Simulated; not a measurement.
# EuS (Pm-3m): magnetic orders compared

One table from this session's results is given with a row withheld; the runs are named, their logs left out.

Method: DFT PBE, scalar-relativistic, plane waves, PAW.

## The system as given

Symmetry: Pm-3m, No. 221, cubic system. Conventional cell: a = 3.576 Å, b = 3.576 Å, c = 3.576 Å, α = 90.00°, β = 90.00°, γ = 90.00°. Eu (site symmetry m-3m) has 8 S at 3.10 Å as nearest neighbours. Around S (site symmetry m-3m) lie 8 Eu at 3.10 Å.

As a file:

```
CELL_PARAMETERS angstrom
3.57625 0.00000 0.00000
0.00000 3.57625 0.00000
0.00000 0.00000 3.57625
ATOMIC_POSITIONS crystal
Eu 0.00000 0.00000 0.00000
S 0.50000 0.50000 0.50000
```

An earlier run at PBE left this cell at 22.869 Å³/atom and -0.02 GPa (10×10×10 mesh).

Set-up of the first run:

Input file input.yaml:

```yaml
crystal:
  lattice:
    - [0.0, 3.5762531947, 3.5762531947]
    - [3.5762531947, 0.0, 3.5762531947]
    - [3.5762531947, 3.5762531947, 0.0]
  atoms:
    - { symbol: Eu, position: [0.0, 0.0, 0.0], spin: 7.0 }
    - { symbol: S, position: [0.25, 0.25, 0.25] }
    - { symbol: Eu, position: [0.5, 0.5, 0.5], spin: 7.0 }
    - { symbol: S, position: [0.75, 0.75, 0.75] }
basis:
  ecutwfc: 420
  ecutrho_ratio: 4
kpoints:
  mp_grid: { grid: [6, 6, 6] }
hamiltonian:
  xc: pbe
scf:
  occupations: { method: gaussian, width: 0.05 }
  lower_state_search: "off"
output:
  forces: true
  stress: true
  eigenvalues: true
  populations: true
magnetization:
  spin_polarized: true
```

On the command line:

```console
> dft run input.yaml --threads 1 --pin off --max-ram 2560MiB --backend cpu --events-out ev --progress --plain --runs-dir out
```

Steps of the session up to this table: Ferromagnetic, larger cell; Antiferromagnetic, propagation vector (1/2, 1/2, 1/2); Antiferromagnetic, propagation vector (0, 1/2, 1/2); No spin polarisation.

One of the session's tables, all rows but one given; the rest of the session is left out.

```
                                                order  above the lowest (meV/atom)  largest moment (μB)  pressure (GPa)
                                        ferromagnetic                          0.0                 6.83             0.0
antiferromagnetic, propagation vector (1/2, 1/2, 1/2)                         29.8                 6.77             0.4
  antiferromagnetic, propagation vector (0, 1/2, 1/2)                            ?                    ?               ?
                                 no spin polarisation                       3626.6                 0.00            -5.4
```

**Question.** Estimate the row for antiferromagnetic, propagation vector (0, 1/2, 1/2).

As computed: above the lowest (meV/atom): 20.7; largest moment (μB): 6.79; pressure (GPa): 0.3. In the column «above the lowest (meV/atom)» it lies between ferromagnetic (0.0) and antiferromagnetic, propagation vector (1/2, 1/2, 1/2) (29.8).

The first row is the run of the earlier session that started with parallel moments (-4836.1138 eV/atom). A larger cell is measured against the parallel state in that same cell where that was run, so that mesh errors cancel.

Caveats from the session: Only these orders were tried, at zero temperature; the one found in experiment may not be among them. Warnings in the runs' records: given moment on shells.

Timing: 6 of the runs behind this (PBE single point; inputs of 2 to 4 atoms) took 2.1 to 18 s of wall time each (median 5.5 s), on one thread of Intel Xeon 6975P-C (Granite Rapids). The hosts were shared, so the times are rough. The program was a development build.
